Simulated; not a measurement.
Input and steps of a relaxation of cell and atoms on B4SbN3, ordered on the zincblende lattice (R3m) with 8 atoms a cell (PBE). It starts from a guessed cell.

```yaml
crystal:
  lattice:
    - [1.3490768883, 0.7788899046, 8.8121333333]
    - [-1.3490768883, 0.7788899046, 8.8121333333]
    - [0.0, -1.5577798092, 8.8121333333]
  atoms:
    - { symbol: "N", position: [0.0, 0.0, 0.0] }
    - { symbol: "N", position: [0.75, 0.75, 0.75] }
    - { symbol: "N", position: [0.5, 0.5, 0.5] }
    - { symbol: Sb, position: [0.25, 0.25, 0.25] }
    - { symbol: B, position: [0.6875, 0.6875, 0.6875] }
    - { symbol: B, position: [0.4375, 0.4375, 0.4375] }
    - { symbol: B, position: [0.1875, 0.1875, 0.1875] }
    - { symbol: B, position: [0.9375, 0.9375, 0.9375] }
kpoints:
  mp_grid: { grid: [10, 10, 10] }
hamiltonian:
  xc: pbe
scf:
  occupations: { method: fermi_dirac, width: 0.02 }
relax:
  f_tol: 0.005
  cell: {}
```

Of the 23 recorded frames of the trajectory, 18 are shown, each with fractional positions and then forces in eV/Å along x, y and z. The last, and any step after a large change of cell, is solved on a basis re-selected at its cell; pressure is positive in compression.

Step 1: energy 0.0 meV/atom from step 1, largest force component 22.674 eV/Å, pressure +140.66 GPa; a = 8.949 Å, b = 8.949 Å, c = 8.949 Å, α = 17.34°, β = 17.34°, γ = 17.34°
```
N  0.0000 0.0000 0.0000     0.000   0.000   2.136
N  0.7500 0.7500 0.7500     0.000   0.000   0.022
N  0.5000 0.5000 0.5000     0.000   0.000  -2.854
Sb 0.2500 0.2500 0.2500     0.000   0.000   2.557
B  0.6875 0.6875 0.6875     0.000   0.000   0.645
B  0.4375 0.4375 0.4375     0.000   0.000  -0.093
B  0.1875 0.1875 0.1875     0.000   0.000 -22.674
B  0.9375 0.9375 0.9375     0.000   0.000  20.262
```

Step 2: energy -1195.4 meV/atom from step 1, largest force component 12.431 eV/Å, pressure +53.34 GPa; a = 9.141 Å, b = 9.141 Å, c = 9.141 Å, α = 17.81°, β = 17.81°, γ = 17.81°
```
N  0.0041 0.0041 0.0041     0.000   0.000   0.221
N  0.7505 0.7505 0.7505     0.000   0.000  -1.052
N  0.4964 0.4964 0.4964     0.000   0.000  -2.856
Sb 0.2506 0.2506 0.2506     0.000   0.000  -4.362
B  0.6886 0.6886 0.6886     0.000   0.000   1.886
B  0.4357 0.4357 0.4357     0.000   0.000   0.581
B  0.1804 0.1804 0.1804     0.000   0.000  -6.849
B  0.9436 0.9436 0.9436     0.000   0.000  12.431
```

Step 3: energy -1676.6 meV/atom from step 1, largest force component 6.410 eV/Å, pressure +12.06 GPa; a = 9.572 Å, b = 9.572 Å, c = 9.572 Å, α = 17.24°, β = 17.24°, γ = 17.24°
```
N  0.0068 0.0068 0.0068     0.000   0.000  -0.049
N  0.7498 0.7498 0.7498     0.000   0.000  -0.804
N  0.4918 0.4918 0.4918     0.000   0.000  -1.299
Sb 0.2487 0.2487 0.2487     0.000   0.000  -2.297
B  0.6915 0.6915 0.6915     0.000   0.000   1.224
B  0.4349 0.4349 0.4349     0.000   0.000   0.060
B  0.1761 0.1761 0.1761     0.000   0.000  -3.244
B  0.9503 0.9503 0.9503     0.000   0.000   6.410
```

Step 4: energy -1893.2 meV/atom from step 1, largest force component 3.286 eV/Å, pressure +3.24 GPa; a = 9.851 Å, b = 9.851 Å, c = 9.851 Å, α = 16.41°, β = 16.41°, γ = 16.41°
```
N  0.0107 0.0107 0.0107     0.000   0.000  -0.027
N  0.7490 0.7490 0.7490     0.000   0.000  -0.382
N  0.4875 0.4875 0.4875     0.000   0.000  -0.569
Sb 0.2465 0.2465 0.2465     0.000   0.000  -1.751
B  0.6948 0.6948 0.6948     0.000   0.000   0.401
B  0.4331 0.4331 0.4331     0.000   0.000   0.176
B  0.1704 0.1704 0.1704     0.000   0.000  -1.135
B  0.9579 0.9579 0.9579     0.000   0.000   3.286
```

Step 5: energy -2021.0 meV/atom from step 1, largest force component 1.656 eV/Å, pressure +5.11 GPa; a = 10.222 Å, b = 10.222 Å, c = 10.222 Å, α = 15.36°, β = 15.36°, γ = 15.36°
```
N  0.0141 0.0141 0.0141     0.000   0.000   0.832
N  0.7481 0.7481 0.7481     0.000   0.000   0.658
N  0.4835 0.4835 0.4835     0.000   0.000  -0.158
Sb 0.2439 0.2439 0.2439     0.000   0.000  -1.656
B  0.6979 0.6979 0.6979     0.000   0.000  -0.450
B  0.4320 0.4320 0.4320     0.000   0.000   0.014
B  0.1653 0.1653 0.1653     0.000   0.000  -0.232
B  0.9653 0.9653 0.9653     0.000   0.000   0.991
```

Step 6: energy -2099.6 meV/atom from step 1, largest force component 1.147 eV/Å, pressure +1.11 GPa; a = 10.654 Å, b = 10.654 Å, c = 10.654 Å, α = 14.55°, β = 14.55°, γ = 14.55°
```
N  0.0171 0.0171 0.0171     0.000   0.000   0.086
N  0.7488 0.7488 0.7488     0.000   0.000   0.235
N  0.4812 0.4812 0.4812     0.000   0.000  -0.835
Sb 0.2392 0.2392 0.2392     0.000   0.000  -1.058
B  0.7002 0.7002 0.7002     0.000   0.000  -0.293
B  0.4320 0.4320 0.4320     0.000   0.000  -0.090
B  0.1622 0.1622 0.1622     0.000   0.000   0.807
B  0.9692 0.9692 0.9692     0.000   0.000   1.147
```

**Question.** How does the relaxation go on, and where does it end?

**Answer.** The middle of the trajectory is left out here.
Step 7: energy -2110.5 meV/atom from step 1, largest force component 0.782 eV/Å, pressure +2.77 GPa; a = 11.087 Å, b = 11.087 Å, c = 11.087 Å, α = 13.78°, β = 13.78°, γ = 13.78°
```
N  0.0195 0.0195 0.0195     0.000   0.000   0.280
N  0.7491 0.7491 0.7491     0.000   0.000   0.014
N  0.4785 0.4785 0.4785     0.000   0.000   0.782
Sb 0.2345 0.2345 0.2345     0.000   0.000  -0.316
B  0.7021 0.7021 0.7021     0.000   0.000  -0.049
B  0.4317 0.4317 0.4317     0.000   0.000  -0.230
B  0.1610 0.1610 0.1610     0.000   0.000  -0.522
B  0.9738 0.9738 0.9738     0.000   0.000   0.042
```

Step 8: energy -2115.9 meV/atom from step 1, largest force component 0.218 eV/Å, pressure +0.35 GPa; a = 11.024 Å, b = 11.024 Å, c = 11.024 Å, α = 13.96°, β = 13.96°, γ = 13.96°
```
N  0.0198 0.0198 0.0198     0.000   0.000  -0.009
N  0.7491 0.7491 0.7491     0.000   0.000   0.095
N  0.4788 0.4788 0.4788     0.000   0.000   0.218
Sb 0.2343 0.2343 0.2343     0.000   0.000  -0.136
B  0.7021 0.7021 0.7021     0.000   0.000  -0.059
B  0.4315 0.4315 0.4315     0.000   0.000   0.011
B  0.1606 0.1606 0.1606     0.000   0.000  -0.097
B  0.9738 0.9738 0.9738     0.000   0.000  -0.022
```

Step 9: energy -2116.5 meV/atom from step 1, largest force component 0.048 eV/Å, pressure -0.13 GPa; a = 10.973 Å, b = 10.973 Å, c = 10.973 Å, α = 14.06°, β = 14.06°, γ = 14.06°
```
N  0.0196 0.0196 0.0196     0.000   0.000   0.003
N  0.7492 0.7492 0.7492     0.000   0.000  -0.010
N  0.4791 0.4791 0.4791     0.000   0.000  -0.010
Sb 0.2342 0.2342 0.2342     0.000   0.000  -0.010
B  0.7019 0.7019 0.7019     0.000   0.000  -0.003
B  0.4317 0.4317 0.4317     0.000   0.000   0.021
B  0.1607 0.1607 0.1607     0.000   0.000   0.048
B  0.9734 0.9734 0.9734     0.000   0.000  -0.039
```

Step 15: energy -2172.8 meV/atom from step 1, largest force component 0.165 eV/Å, pressure 0.00 GPa; a = 11.752 Å, b = 11.752 Å, c = 11.752 Å, α = 13.10°, β = 13.10°, γ = 13.10°
```
N  0.0238 0.0238 0.0238     0.000   0.000   0.165
N  0.7499 0.7499 0.7499     0.000   0.000   0.122
N  0.4763 0.4763 0.4763     0.000   0.000   0.042
Sb 0.2255 0.2255 0.2255     0.000   0.000   0.040
B  0.7054 0.7054 0.7054     0.000   0.000  -0.129
B  0.4316 0.4316 0.4316     0.000   0.000  -0.130
B  0.1570 0.1570 0.1570     0.000   0.000  -0.058
B  0.9805 0.9805 0.9805     0.000   0.000  -0.052
```

Step 16: energy -2172.8 meV/atom from step 1, largest force component 0.174 eV/Å, pressure -0.17 GPa; a = 11.755 Å, b = 11.755 Å, c = 11.755 Å, α = 13.09°, β = 13.09°, γ = 13.09°
```
N  0.0240 0.0240 0.0240     0.000   0.000  -0.174
N  0.7501 0.7501 0.7501     0.000   0.000  -0.139
N  0.4763 0.4763 0.4763     0.000   0.000   0.001
Sb 0.2255 0.2255 0.2255     0.000   0.000   0.001
B  0.7053 0.7053 0.7053     0.000   0.000   0.132
B  0.4314 0.4314 0.4314     0.000   0.000   0.094
B  0.1568 0.1568 0.1568     0.000   0.000   0.003
B  0.9805 0.9805 0.9805     0.000   0.000   0.082
```

Step 17: energy -2173.0 meV/atom from step 1, largest force component 0.018 eV/Å, pressure +0.03 GPa; a = 11.751 Å, b = 11.751 Å, c = 11.751 Å, α = 13.10°, β = 13.10°, γ = 13.10°
```
N  0.0239 0.0239 0.0239     0.000   0.000   0.006
N  0.7500 0.7500 0.7500     0.000   0.000   0.017
N  0.4763 0.4763 0.4763     0.000   0.000  -0.018
Sb 0.2256 0.2256 0.2256     0.000   0.000  -0.004
B  0.7054 0.7054 0.7054     0.000   0.000  -0.011
B  0.4315 0.4315 0.4315     0.000   0.000   0.007
B  0.1568 0.1568 0.1568     0.000   0.000   0.016
B  0.9805 0.9805 0.9805     0.000   0.000  -0.012
```

Step 18: energy -2173.0 meV/atom from step 1, largest force component 0.001 eV/Å, pressure +0.01 GPa; a = 11.750 Å, b = 11.750 Å, c = 11.750 Å, α = 13.10°, β = 13.10°, γ = 13.10°
```
N  0.0239 0.0239 0.0239     0.000   0.000  -0.001
N  0.7500 0.7500 0.7500     0.000   0.000   0.000
N  0.4763 0.4763 0.4763     0.000   0.000   0.001
Sb 0.2256 0.2256 0.2256     0.000   0.000   0.000
B  0.7054 0.7054 0.7054     0.000   0.000   0.000
B  0.4315 0.4315 0.4315     0.000   0.000  -0.001
B  0.1569 0.1569 0.1569     0.000   0.000  -0.001
B  0.9805 0.9805 0.9805     0.000   0.000   0.001
```

Step 19: energy -2176.8 meV/atom from step 1, largest force component 0.016 eV/Å, pressure +0.19 GPa; a = 11.750 Å, b = 11.750 Å, c = 11.750 Å, α = 13.10°, β = 13.10°, γ = 13.10°
```
N  0.0239 0.0239 0.0239     0.000   0.000   0.013
N  0.7500 0.7500 0.7500     0.000   0.000   0.016
N  0.4763 0.4763 0.4763     0.000   0.000   0.016
Sb 0.2256 0.2256 0.2256     0.000   0.000   0.000
B  0.7054 0.7054 0.7054     0.000   0.000  -0.016
B  0.4315 0.4315 0.4315     0.000   0.000  -0.015
B  0.1569 0.1569 0.1569     0.000   0.000  -0.002
B  0.9805 0.9805 0.9805     0.000   0.000  -0.011
```

Step 20: energy -2176.8 meV/atom from step 1, largest force component 0.015 eV/Å, pressure +0.06 GPa; a = 11.800 Å, b = 11.800 Å, c = 11.800 Å, α = 13.04°, β = 13.04°, γ = 13.04°
```
N  0.0241 0.0241 0.0241     0.000   0.000   0.015
N  0.7500 0.7500 0.7500     0.000   0.000  -0.006
N  0.4762 0.4762 0.4762     0.000   0.000   0.004
Sb 0.2252 0.2252 0.2252     0.000   0.000  -0.010
B  0.7055 0.7055 0.7055     0.000   0.000   0.001
B  0.4315 0.4315 0.4315     0.000   0.000   0.001
B  0.1566 0.1566 0.1566     0.000   0.000   0.004
B  0.9809 0.9809 0.9809     0.000   0.000  -0.009
```

Step 21: energy -2176.8 meV/atom from step 1, largest force component 0.005 eV/Å, pressure -0.01 GPa; a = 11.815 Å, b = 11.815 Å, c = 11.815 Å, α = 13.02°, β = 13.02°, γ = 13.02°
```
N  0.0242 0.0242 0.0242     0.000   0.000  -0.005
N  0.7500 0.7500 0.7500     0.000   0.000   0.003
N  0.4761 0.4761 0.4761     0.000   0.000   0.000
Sb 0.2250 0.2250 0.2250     0.000   0.000  -0.001
B  0.7056 0.7056 0.7056     0.000   0.000   0.000
B  0.4315 0.4315 0.4315     0.000   0.000  -0.003
B  0.1566 0.1566 0.1566     0.000   0.000   0.002
B  0.9810 0.9810 0.9810     0.000   0.000   0.003
```

Step 22: energy -2176.8 meV/atom from step 1, largest force component 0.001 eV/Å, pressure 0.00 GPa; a = 11.816 Å, b = 11.816 Å, c = 11.816 Å, α = 13.02°, β = 13.02°, γ = 13.02°
```
N  0.0242 0.0242 0.0242     0.000   0.000   0.000
N  0.7500 0.7500 0.7500     0.000   0.000   0.000
N  0.4761 0.4761 0.4761     0.000   0.000  -0.001
Sb 0.2250 0.2250 0.2250     0.000   0.000   0.000
B  0.7056 0.7056 0.7056     0.000   0.000   0.000
B  0.4315 0.4315 0.4315     0.000   0.000   0.000
B  0.1566 0.1566 0.1566     0.000   0.000   0.000
B  0.9810 0.9810 0.9810     0.000   0.000   0.000
```

Step 23: energy -2176.9 meV/atom from step 1, largest force component 0.001 eV/Å, pressure +0.01 GPa; a = 11.816 Å, b = 11.816 Å, c = 11.816 Å, α = 13.02°, β = 13.02°, γ = 13.02°
```
N  0.0242 0.0242 0.0242     0.000   0.000   0.000
N  0.7500 0.7500 0.7500     0.000   0.000   0.001
N  0.4761 0.4761 0.4761     0.000   0.000   0.000
Sb 0.2250 0.2250 0.2250     0.000   0.000   0.000
B  0.7056 0.7056 0.7056     0.000   0.000   0.000
B  0.4315 0.4315 0.4315     0.000   0.000   0.000
B  0.1566 0.1566 0.1566     0.000   0.000   0.000
B  0.9810 0.9810 0.9810     0.000   0.000   0.000
```

In 20 steps the volume changed by +31.1 %; between the first SCF and the last, each on a basis chosen for its cell, the energy fell by 2177 meV an atom. At the end: the symmetry is R3m (No. 160, trigonal); conventional cell a = 2.679 Å, c = 35.143 Å, 9.10 Å³ an atom. N is surrounded by 4 B at 1.52–1.63 Å; N is surrounded by 4 B at 1.56–1.63 Å; N is surrounded by 4 B at 1.57–1.62 Å; Sb is surrounded by 1 B at 2.40 Å and 6 Sb at 2.68 Å; B is surrounded by 4 N at 1.56–1.63 Å; B is surrounded by 4 N at 1.57–1.63 Å; B is surrounded by 3 N at 1.62 Å and 1 Sb at 2.40 Å; B is surrounded by 1 N at 1.52 Å.

Run as `dft run input.yaml --threads 4 --pin off --max-ram 6451MiB --backend cpu --events-out ev --progress --plain --runs-dir out`. Wall time 96 s on 4 threads of Arm Neoverse V2, on a shared host, load about 0.9 per core; peak host memory 0.5 GiB.

The calculation is spin-unpolarised, and the structure need not be a phase that has been made.
